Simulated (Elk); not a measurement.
**Core levels through a slab: Nb (111), 5 layers**

The slab, cut from the bcc crystal, was relaxed on PAW files and then solved with all electrons:

```
CELL_PARAMETERS angstrom
4.68333 0.00000 0.00000
-2.34166 4.05588 0.00000
0.00000 0.00000 16.82390
ATOMIC_POSITIONS crystal
Nb 0.83333 0.16667 0.40092
Nb 0.16667 0.83333 0.44939
Nb 0.50000 0.50000 0.50000
Nb 0.83333 0.16667 0.55061
Nb 0.16667 0.83333 0.59908
```

All numbers are PBE results (scalar-relativistic) from Elk 11.2.3 (with local patches), with a Γ-centred 8×8×1 k mesh, Fermi–Dirac smearing of 0.08 eV, R·Kmax = 7, lmax = 8, sphere radii Nb 2.28 bohr, no spin polarisation. Methods: all-electron APW+lo with Dirac cores.

The cell is 1×1, so reconstructions are forbidden, and in slabs of four or five layers the relaxations can be far larger than at a real surface. Elk's basis wasn't converged run by run.

Kohn–Sham Nb 3d5/2 levels count as depth below the Fermi level.

| atom | height (Å) | level (eV) | sphere charge (e) |
| --- | --- | --- | --- |
| Nb1 | 0.00 | 191.37 | 38.387 |
| Nb2 | 0.82 | 190.80 | 38.458 |
| Nb3 | 1.67 | 191.44 | 38.273 |

Task: What work function follows from the Coulomb potential in the vacuum?

Result: 3.69 eV.

Task: With a whole 3d5/2 hole on the outer or on the middle atom of every cell, what is the shift of the outer atom?

Result: -0.26 eV (total-energy difference; 201.03 against 201.29 eV), where the ground-state levels alone give -0.06 eV. The difference, -0.20 eV, is the final state's part, for a whole layer of holes. The hole is shared by both spins, which puts the absolute values above those of a spin-polarised hole, and the one-sided hole has no dipole correction.

Timing: 4 timed runs behind this (inputs of 3 to 5 atoms) took 7.4 s to 3 min of wall time each, on 2 threads of AMD EPYC 9R45 (Zen 5). Launch command: `OMP_NUM_THREADS=2 elk`. The hosts were shared, so the times are rough.
